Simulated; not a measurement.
Level of theory: DFT PBE, scalar-relativistic, plane waves, PAW. Settings: cutoff 420 eV, Γ-centred meshes spaced at most about 0.3 Å⁻¹, and about 0.25 Å⁻¹ or finer for metals (2π included), Gaussian smearing. No spin polarisation.

These are static total energies at zero pressure.

Compare these two cells of Rb3Ag, each relaxed at this level.

A.

```
Rb Ag
1.0
     5.01498    0.00000    0.00000
    -2.50749    4.34310    0.00000
     0.00000    0.00000   12.91309
Rb Ag
3 1
Cartesian
  2.5075 1.4477 10.6911
  2.5075 1.4477 2.2219
  0.0000 2.8954 6.4565
  0.0000 0.0000 0.0000
```

B.

```
Rb Ag
1.0
    -3.23100    3.23100    5.29983
     3.23100   -3.23100    5.29983
     3.23100    3.23100   -5.29983
Rb Ag
3 1
Cartesian
  0.0000 0.0000 5.2998
  3.2310 0.0000 2.6499
  0.0000 3.2310 2.6499
  0.0000 0.0000 0.0000
```

Question: Which form is favoured at zero pressure, and by what margin per atom?

Answer: A is lower, by 58 meV/atom. A has space group P-6m2 (No. 187), 70.3 Å³/atom and no gap on its mesh; B has space group I4/mmm (No. 139), 55.3 Å³/atom and no gap. Counting all near atoms (those within 1.25 times the shortest distance at each site; a plus sign parts nearer from farther groups; a slash parts the counts of unlike sites), A has Rb 3+1/12, Ag 6 and B has Rb 12, Ag 12. The lower one is the more open, so pressure narrows the difference. Even the lower one lies +0.08 eV/atom against the reference forms of the elements (uncorrected), so neither is stable at this level. In A, Rb on a site of symmetry 3m has 3 Ag at 3.65 Å, 1 Rb at 4.44 Å and 9 Rb at 5.01–5.13 Å; around Rb on a site of symmetry -6m2 lie 12 Rb at 5.01–5.13 Å; Ag has 6 Rb at 3.65 Å. In B, around Rb on a site of symmetry 4/mmm lie 8 Rb at 4.18 Å, 4 Ag at 4.57 Å and 2 Ag at 5.30 Å; around Rb on a site of symmetry -4m2 lie 4 Ag at 4.18 Å, 4 Rb at 4.18 Å, 4 Rb at 4.57 Å and 2 Rb at 5.30 Å; Ag has 8 Rb at 4.18 Å, 4 Rb at 4.57 Å and 2 Rb at 5.30 Å. Both come from invented guesses. Shaken at random and relaxed again, A came back. The lowest form computed isn't among them: it has the AlF3 type, space group R-3c (No. 167), 70.1 Å³/atom and lies 24 meV/atom below the best shown.

Cells without such a test can be saddle points. Some structure types and database cells were kept out of the candidates from the start, so a known form may be missing.
